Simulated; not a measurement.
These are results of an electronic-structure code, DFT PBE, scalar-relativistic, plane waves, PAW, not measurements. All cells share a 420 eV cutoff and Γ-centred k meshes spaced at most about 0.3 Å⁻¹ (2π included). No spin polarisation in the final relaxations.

All energies are static (0 K, no zero-point motion). All come from trial cells, and lower structures may exist. The sheets are periodic along a and b; c holds vacuum.

**Question.** Order these relaxed structures of ScF₃ by energy, lowest first, with the energy over the lowest of them.
1. Layer group pmmm (No. 37), a = 3.214 Å, b = 4.060 Å, γ = 90.0°, thickness 2.54 Å between the outermost nuclei. Sc at height 1.27 Å has 6 F at 2.03–2.05 Å; F at height 1.27 Å has 2 Sc at 2.03 Å; F at height 0.00 Å has 2 Sc at 2.05 Å.
2. Layer group p-6m2 (No. 78), a = 3.497 Å, b = 3.497 Å, γ = 120.0°, thickness 2.51 Å between the outermost nuclei. Sc at height 1.25 Å has 3 F at 2.02 Å; F at height 0.00 Å has 3 Sc at 2.38 Å and 4 F at 2.38–2.51 Å; F at height 1.25 Å has 3 Sc at 2.02 Å.

**Answer.** 1 (0 meV/atom), 2 (390 meV/atom). Forms: 1 pmmm; 2 p-6m2. Counting F atoms around Sc (those within 1.25 times the shortest such distance or 1.15 times the sum of covalent radii, 1.27 where that leaves under three; a plus sign parts nearer from farther groups): cell 1 has Sc 6; cell 2 has Sc 3+6.

With atoms moved at random, pmmm came back. Other cells relaxed within their symmetry can be saddle points. Some types were kept out of the candidates beforehand, so the set may lack a known form.

Cost: of two of the runs behind this (PBE cell relaxation; inputs of 4 atoms), the shorter needed 22 s of wall time and the longer 60 s, on one thread of Arm Neoverse N1. Launch command: `dft run input.yaml --threads 1 --pin off --max-ram 2560MiB --backend cpu --events-out ev --progress --plain --runs-dir out`. The hosts were shared with other jobs. The program was a development build.
